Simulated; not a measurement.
An input:

```yaml
crystal:
  lattice:
    - [0.0, 1.9401609082, 1.9401609082]
    - [1.9401609082, 0.0, 1.9401609082]
    - [1.9401609082, 1.9401609082, 0.0]
  atoms:
    - { symbol: Re, position: [0.0, 0.0, 0.0] }
hamiltonian:
  xc: pbesol
  pseudopotentials:
    kind: paw
    paw:
      Re: "pseudopotentials/Re.paw"
basis:
  ecutwfc: 420
  fft_grid_basis: typed
kpoints:
  mp_grid: { grid: [16, 16, 16], shift: [0, 0, 0] }
magnetization:
  spin_polarized: false
scf:
  occupations: { method: fermi_dirac, width: 0.1 }
  lower_state_search: "off"
output:
  stress: true
```

and its output:

```
Warning: the record states the generating functional pbe (its physics header spells it `PBE`), which answers neither for hamiltonian.xc's functional nor for the pbesol family's — results may be inconsistent (PPs are generated against a specific XC)
Engine: dft, x86_64-unknown-linux-gnu
Pseudopotentials: kind: paw
Pseudopotential: Re, paw, valence charge 15, recommended cutoff 420 eV (normal) 
Functional definition: PBEsol
  exchange = pbesol_x
  correlation = pbesol_c
Crystal: 1 atoms, lattice volume = 14.606 Å³
Basis set: ecut = 420 eV, 283 PW (Γ)
Bands: 12, of which v1, the nominal top of the filled ones, is band 8 counted from 1 (7 counted from 0)
Symmetry: 48 space group operations
Space group: Fm-3m (ITA 225), of the structure as read, at distance tolerance 2.4e-5 Å
k-points: 145 of 4096
Non-local potential: Re, projectors of the file, l = 0: 3, l = 1: 2, l = 2: 2, l = 3: 1
PAW form: soft (Blöchl's): semilocal exchange-correlation on the pseudo side does not see the compensation charge
PAW frozen core: Re, regenerated for the run's functional, and the local potential with it (the file was generated under x = pbe(κ = 0.804, μ = 0.2195149727645171), c = pbe(β = 0.06672455060314922))
PAW one-centre angular grid: Re, 590 points (default); XC on 64 Gauss nodes
Initial density: superposition of atomic densities (neutral atoms: chi_scale 0, normalization atom), corrected by the library's trained network
Initial wavefunctions: pseudopotential atomic-orbital guess
Functional: x = pbesol(κ = 0.804, μ = 0.12345679012345678), c = pbesol(β = 0.046)
SCF iter   1: F=—  HF=-10737.197822 eV  |F-HF|=—  |Δ(HF+E_count)|=         —  Δρ=5.87e-3  dr2=1.12e-3  ethr=1.77e-3  ⟨swp⟩=5.0  Hψ=9225  notcnv=0
SCF iter   2: F=—  HF=-10737.198197 eV  |F-HF|=—  |Δ(HF+E_count)|=   3.76e-4  Δρ=2.96e-3  dr2=2.74e-4  ethr=7.45e-6  ⟨swp⟩=1.5  Hψ=3133  notcnv=0
SCF iter   3: F=—  HF=-10737.198335 eV  |F-HF|=—  |Δ(HF+E_count)|=   1.38e-4  Δρ=2.11e-4  dr2=2.84e-6  ethr=1.83e-6  ⟨swp⟩=1.3  Hψ=1887  notcnv=0
SCF iter   4: F=—  HF=-10737.198333 eV  |F-HF|=—  |Δ(HF+E_count)|=   2.05e-6  Δρ=6.55e-5  dr2=2.05e-7  ethr=1.89e-8  ⟨swp⟩=2.1  Hψ=2689  notcnv=0
iter 5 did not close the SCF: its close was put off for the readings that it lacked (scf_convergence_deferred on its scf_iter line)
SCF iter   5: F=-10737.198333 eV  HF=-10737.198333 eV  |F-HF|=3.73e-8  |Δ(HF+E_count)|=   2.17e-8  Δρ=2.79e-5  dr2=5.31e-8  ethr=1.37e-9  ⟨swp⟩=1.3  Hψ=1842  notcnv=0
SCF iter   6: F=-10737.198333 eV  HF=-10737.198333 eV  |F-HF|=4.55e-11  |Δ(HF+E_count)|=   2.15e-8  Δρ=1.97e-6  dr2=1.47e-10  ethr=3.54e-10  ⟨swp⟩=2.1  Hψ=6211  notcnv=0
SCF 1 converged in 6 iterations: F = -10737.198333 eV  dr2 = 1.47e-10
SCF converged after 6 iterations
Free energy (F): -10737.198333 eV
Harris-Foulkes:  -10737.198333 eV  (|F-HF|=4.55e-11)
Internal energy: -10737.173994 eV  (E = F + TS)
E sigma→0 (E₀):  -10737.186164 eV
Entropy (-TS):   -0.024338 eV (-24.338 meV/atom)
Fermi energy:    24.285772 eV
--- Per-component energies (eV) ---
  E_band       = -70.944229
  E_kinetic    = 541.988999
  E_local      = -753.463883  (includes V_loc(G=0)·N_el)
  E_nonlocal   = 50.748115
  E_hartree    = 269.901579
  E_xc         = -401.553854
  E_vxc        = -304.431560  (∫ρ·V_xc dr)
  E_paw        = -8530.935942  (= ΣΔE_a)
  E_vpaw       = -145.589148  (= ΣTr[D̂ρ^β])
  E_aug_tail   = -0.000076  (compensation charges beyond the density's cutoff)
  E_ewald      = -1914.092194
  E_core_change = 0.233262  (= ΣΔE_core)
  E_smearing   = -0.024338  (= −TS)
  E_closure    = 0.000000  (closes the sum)
  Σ components = -10737.198333   (vs F -10737.198333, Δ=0.00e0)
--- Stress (GPa, compression-positive) ---
       -0.004484      -0.000000       0.000000
        0.000000      -0.004484      -0.000000
        0.000000       0.000000      -0.004484
  P = ⅓ Tr σ = -0.0045 GPa (-0.045 kbar)
```

The PBEsol equation of state behind this took 1.6 s on 2 threads of Intel Xeon Platinum 8259CL (Skylake/Cascade Lake). The host was shared with other jobs. The program was a development build.
